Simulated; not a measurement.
# YbSn (CuAu type): zero-pressure volume and bulk modulus with rPW86-PBE + rVV10

An exercise on one series of results from a longer session: the logs are not shown, and one member is left open.

Method: DFT rPW86-PBE + rVV10, scalar-relativistic, plane waves, PAW.

1 further run of the same task is left out (it didn't finish).

### Starting point

It takes space group P4/mmm (No. 123, tetragonal). Conventional cell: a = 3.456 Å, b = 3.456 Å, c = 4.530 Å, α = 90.00°, β = 90.00°, γ = 90.00°. Around Yb (site symmetry 4/mmm) lie 8 Sn at 3.33 Å and 4 Yb at 3.46 Å. Sn (site symmetry 4/mmm) is surrounded by 8 Yb at 3.33 Å and 4 Sn at 3.46 Å.

Coordinates:

```cif
data_structure
_symmetry_space_group_name_H-M 'P 1'
_symmetry_Int_Tables_number 1
_cell_length_a 3.4564
_cell_length_b 3.4564
_cell_length_c 4.5304
_cell_angle_alpha 90.000
_cell_angle_beta 90.000
_cell_angle_gamma 90.000
_cell_volume 54.12
loop_
_atom_site_label
_atom_site_type_symbol
_atom_site_fract_x
_atom_site_fract_y
_atom_site_fract_z
_atom_site_occupancy
Yb1 Yb 0.00000 0.00000 0.00000 1
Sn1 Sn 0.50000 0.50000 0.50000 1
```

At PBE, an earlier run found -0.24 GPa for this cell of 27.062 Å³/atom (8×8×6 mesh), no gap.

Set-up of the first run:

The input, input.yaml:

```yaml
crystal:
  lattice:
    - [3.4564176509, 0.0, 0.0]
    - [0.0, 3.4564176509, 0.0]
    - [0.0, 0.0, 4.5303759923]
  atoms:
    - { symbol: Yb, position: [0.0, 0.0, 0.0] }
    - { symbol: Sn, position: [0.5, 0.5, 0.5] }
basis:
  ecutwfc: 420
  ecutrho_ratio: 4
kpoints:
  mp_grid: { grid: [8, 8, 6] }
hamiltonian:
  xc: { exchange: rpw86, correlation: pbe }
  dispersion: rvv10
scf:
  occupations: { method: gaussian, width: 0.05 }
output:
  forces: true
  stress: true
  eigenvalues: true
relax:
  f_tol: 0.02
  max_steps: 40
  cell: { stress_tol: 0.2, fix: [volume] }
```

Command:

```
dft run input.yaml --threads 4 --pin off --max-ram 6144MiB --backend cpu --events-out ev --progress --plain --runs-dir out
```

Among the steps run: At the given cell; Stepping to 26.954 Å³/atom; Stepping to 27.014 Å³/atom; Volume × 0.98 of the new zero; Volume × 1.02 of the new zero; Volume × 0.96 of the new zero; Volume × 1.04 of the new zero.

One table of the session follows, with a row left open; its other results are not shown here.

It belongs to the step «Energy and pressure against volume». 

```
volume (Å³/atom)  energy (meV/atom)  pressure (GPa)
          25.933               6.93            2.15
          26.473               1.68            1.03
          27.014               0.00            0.01
          27.554                  ?               ?
          28.094               6.03           -1.70
```

**Question.** Estimate the row for volume (Å³/atom) = 27.554.

Worked estimate for «energy (meV/atom)». A straight line through the neighbours (27.014, 0.00) and (28.094, 6.03) gives 0.00 + (6.03 − 0.00) × (27.554 − 27.014) / (28.094 − 27.014) = 3.01; a parabola fitted to 3 rows on both sides gives 1.45.

As computed: energy (meV/atom): 1.57; pressure (GPa): -0.90. In «energy (meV/atom)» the line misses by +1.44 and the parabola by -0.12.

Timing: 8 of the runs behind this (inputs of 2 atoms) took 3.2 to 6.8 s of wall time each (median 4.3 s), on 4 threads of Arm Neoverse V1. Of these: PBE fixed-volume relaxation, 3.2 s. The hosts were shared, and the program was a development build.
